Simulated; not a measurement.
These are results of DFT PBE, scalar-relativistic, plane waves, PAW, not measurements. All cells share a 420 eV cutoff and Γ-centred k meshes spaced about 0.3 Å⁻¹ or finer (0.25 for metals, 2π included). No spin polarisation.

Temperature and zero-point effects are left out.

Two forms of PtAu2Se4 were relaxed alike.

A.

```
Pt Se Au
1.0
     4.00285    0.00000    0.00000
    -2.00142    3.46657    0.00000
     0.00000    0.00000   12.84714
Pt Se Au
1 4 2
Cartesian
  0.0000 0.0000 6.4236
  0.0000 2.3110 11.3033
  2.0014 1.1555 1.5438
  2.0014 1.1555 5.2479
  0.0000 2.3110 7.5993
  0.0000 0.0000 2.3725
  0.0000 0.0000 10.4746
```

B.

```
Pt Se Au
1.0
     7.52780    0.00000    0.00000
     0.00000    7.52780    0.00000
     0.00000    0.00000    2.83415
Pt Se Au
1 4 2
Direct
  0.00000 0.00000 0.00000
  0.23082 0.23082 0.00000
  0.76918 0.23082 0.00000
  0.76918 0.76918 0.00000
  0.23082 0.76918 0.00000
  0.00000 0.50000 0.50000
  0.50000 0.00000 0.50000
```

**Question.** Which form is favoured at zero pressure, and by what margin per atom?

**Answer.** A is lower, by 32 meV/atom. A has space group P-3m1 (No. 164), 25.5 Å³/atom and no gap on its mesh; B has space group P4/mmm (No. 123), 22.9 Å³/atom and no gap. Counting Se atoms around Au and Pt (those within 1.25 times the shortest such distance or 1.15 times the sum of covalent radii; the shortest distance is added where it is long for a bond), A has Pt 6, Au 3 and B has Pt 4, Au 8 from 3.0 Å. Even the lower one lies +0.04 eV/atom against the reference forms of the elements (uncorrected), so neither is stable at this level. In A, Pt is surrounded by 6 Se at 2.59 Å; Se on its first site has 3 Au at 2.46 Å; Au has 3 Se at 2.46 Å; 1 more site not described. In B, Pt has 4 Se at 2.46 Å and 2 Pt at 2.83 Å; Se is surrounded by 1 Pt at 2.46 Å, 2 Se at 2.83 Å and 4 Au at 3.02 Å; Au has 2 Au at 2.83 Å and 8 Se at 3.02 Å. Both come from trial cells of a structure search, whose lowest cell (P2/m, 26.7 Å³/atom) lies 258 meV/atom below the lower of the two.

No dispersion correction is applied, so the spacing and binding between layers, chains or molecules are poorly described (P-3m1), and this can change margins and order among such cells. Spin–orbit coupling, which can matter for Au and Pt, is left out. Trial moments fell under 0.15 μB along the way in P-3m1 and P4/mmm; another start might hold them. Cells relaxed within their symmetry can be saddle points. Some structure types and database cells were kept out of the candidates from the start, so a known form may be missing.

Wall-clock times with 7 atoms in the input, where recorded: PBE single point (4 runs), 28 to 55 s each; PBE cell relaxation (3 runs), 80 s to 11 min each. They ran on one thread of Arm Neoverse V2. Launch command: `dft run input.yaml --threads 1 --pin off --max-ram 2560MiB --backend cpu --events-out ev --progress --plain --runs-dir out`. The times give a sense of scale, and aren't a controlled comparison. The hosts were shared, so the times are rough. The program was a development build.
